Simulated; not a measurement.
## Electric field gradients in TaNO under strain

The cell is a COD entry, relaxed with PBE at fixed cell and then changed (z stretched by 4 %).

```
Ta N O
1.0
     4.99000    0.00000    0.00000
     0.00000    5.05000    0.00000
    -0.88509    0.00000    5.32908
Ta N O
4 4 4
Cartesian
  1.2748 0.2306 1.1505
  3.2727 2.7556 1.5141
  2.8301 4.8194 4.1786
  0.8322 2.2944 3.8150
  1.7852 3.8172 2.5568
  2.7623 1.2922 0.1077
  2.3197 1.2328 2.7723
  1.3426 3.7578 5.2214
  0.0030 1.6454 1.8476
  4.5445 4.1704 0.8169
  4.1019 3.4046 3.4814
  -0.4396 0.8796 4.5122
```

Atoms are numbered from 1 in the order listed; like atoms form one site, named after its first atom.

Computed with an electronic-structure code: DFT, PBE, plane waves and PAW (field gradients read without the response of the frozen cores, which leaves them typically 4 to 6 % off), scalar-relativistic, 420 eV cutoff, Γ-centred 4×4×4 k-points, Fermi–Dirac smearing 0.02 eV.

C_Q = eQV_zz/h, which is 24.18 MHz for Q = 1 b and V_zz = 10²¹ V/m²; η = (V_xx − V_yy)/V_zz. Directions are in the Cartesian axes of the cell vectors above, for the atom listed; none is given where the gradient is under 0.02 or η is above 0.95.

Q: Which values are expected at the nuclei?

A: 

| site | first atom | first shell | V_zz (10²¹ V/m²) | η | direction of V_zz (x, y, z) |
| --- | --- | --- | --- | --- | --- |
| Ta | 1 | 3 O at 2.03–2.23 Å, 4 N at 2.09–2.19 Å | -13.20 | 0.17 | 0.33 0.93 0.14 |
| N | 5 | 4 Ta at 2.09–2.19 Å | 1.09 | 0.49 | 0.74 0.45 -0.51 |
| O | 9 | 3 Ta at 2.03–2.23 Å | -3.31 | 0.77 | 0.66 0.70 -0.28 |

Without spin–orbit coupling the gradients at and beside Ta can be off by some per cent, at some sites by more. At this changed cell the PBE pressure is -8 GPa. The atoms aren't relaxed in the changed cell (largest force 0.3 eV/Å).

The run behind this (12 atoms in its input) took 14 s (wall time) on one thread of Intel Xeon Platinum 8375C (Ice Lake), with a peak memory of 0.55 GiB. The command was `dft run input.yaml --threads 1 --pin off --max-ram 3072MiB --backend cpu --events-out ev --progress --plain --runs-dir out`. The host was shared with other jobs. The program was a development build.
